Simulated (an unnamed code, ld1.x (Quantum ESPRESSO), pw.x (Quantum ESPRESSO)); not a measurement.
## Re (Z = 75): does the ultrasoft potential hold in the solid?

- Element: Re
- Generator: ld1.x (Quantum ESPRESSO) 7.5
- Type: ultrasoft
- Functional: PBE
- Relativity: scalar-relativistic
- Frozen core: [Xe] 4f14
- Valence charge: 7
- Reference configuration: 5d5 6s2 6p0
- Partial waves: 6s (bound): rcut 2.20, rcutus 2.90 bohr; 6s channel at 0.05 Ry: rcut 2.20, rcutus 2.90 bohr; 6p (bound, empty): rcut 2.90, rcutus 4.05 bohr; 6p channel at 1.1 Ry: rcut 2.90, rcutus 4.05 bohr; 5d (bound): rcut 2.55, rcutus 2.75 bohr; 5d channel at 0.5 Ry: rcut 2.55, rcutus 2.75 bohr
- Local potential: all-electron potential smoothed inside 3.10 bohr (lloc = -2)
- Core correction: a·sin(br)/r model core inside 2.42 bohr
- Augmentation charge: PSQ, inside the norm-conserving radii

Crystal test: fcc Re in pw.x 7.5, no spin, 14³ k-points, Fermi–Dirac smearing 0.01 Ry, cutoffs 40/320 Ry. The lattice is a test structure that the element need not adopt, and mesh and smearing are coarse.

pw.x input:

```
&control
  calculation='scf', prefix='x', pseudo_dir='./', outdir='./tmp', tstress=.true., disk_io='none'
/
&system
  ibrav=0, nat=1, ntyp=1, ecutwfc=40, ecutrho=320, nbnd=11,
  occupations='smearing', smearing='fd', degauss=0.01
/
&electrons
  conv_thr=1e-09, mixing_beta=0.4, electron_maxstep=70
/
ATOMIC_SPECIES
Re 1.0 Re.UPF
CELL_PARAMETERS angstrom
  0.00000000 1.95725981 1.95725981
  1.95725981 0.00000000 1.95725981
  1.95725981 1.95725981 0.00000000
ATOMIC_POSITIONS crystal
Re 0.0000 0.0000 0.0000
K_POINTS automatic
14 14 14 0 0 0
```

```bash
pw.x < Re.scf.in > Re.scf.out
```

Q: How does the run end?

A: It converges; the pressure is 15.45 GPa against 0.45 GPa from all-electron LAPW. The largest radius (4.05 bohr) exceeds half the bond length (2.62 bohr), so the spheres overlap, which is one possible source of error among others. This is a poor potential for the solid. Atomic configuration tests: 1 of 7 tests not solved or not reliable. The log shows:

```
     number of electrons       =         7.00
     number of Kohn-Sham states=           11
     kinetic-energy cutoff     =      40.0000  Ry
     charge density cutoff     =     320.0000  Ry
     scf convergence threshold =      1.0E-09
     Exchange-correlation= PBE
     number of k points=   104  Fermi-Dirac smearing, width (Ry)=  0.0100
     iteration #  1     ecut=    40.00 Ry     beta= 0.40
     total energy              =     -23.30570962 Ry
     estimated scf accuracy    <       0.04290732 Ry
     iteration #  2     ecut=    40.00 Ry     beta= 0.40
     total energy              =     -23.30858589 Ry
     estimated scf accuracy    <       0.00325845 Ry
     iteration #  3     ecut=    40.00 Ry     beta= 0.40
     total energy              =     -23.30936243 Ry
     estimated scf accuracy    <       0.00017929 Ry
     iteration #  4     ecut=    40.00 Ry     beta= 0.40
     total energy              =     -23.30939490 Ry
     estimated scf accuracy    <       0.00002270 Ry
     iteration #  5     ecut=    40.00 Ry     beta= 0.40
     total energy              =     -23.30940214 Ry
     estimated scf accuracy    <       0.00000369 Ry
     iteration #  6     ecut=    40.00 Ry     beta= 0.40
     total energy              =     -23.30940291 Ry
     estimated scf accuracy    <          2.5E-09 Ry
     iteration #  7     ecut=    40.00 Ry     beta= 0.40
     the Fermi energy is    16.7272 ev
!    total energy              =     -23.30940295 Ry
     estimated scf accuracy    <          5.2E-10 Ry
     smearing contrib. (-TS)   =      -0.00424293 Ry
     The total energy is F=E-TS. E is the sum of the following terms:
     one-electron contribution =      12.34937512 Ry
     hartree contribution      =       0.76021132 Ry
     xc contribution           =      -6.04473092 Ry
     ewald contribution        =     -30.37001555 Ry
     convergence has been achieved in   7 iterations
          total   stress  (Ry/bohr**3)                   (kbar)     P=      154.52
     Message from routine punch:
     Nothing written, as per user request (disk_io='none')
```

Cost: one of the runs behind this took 4.1 s of wall time on one thread (processor not recorded).
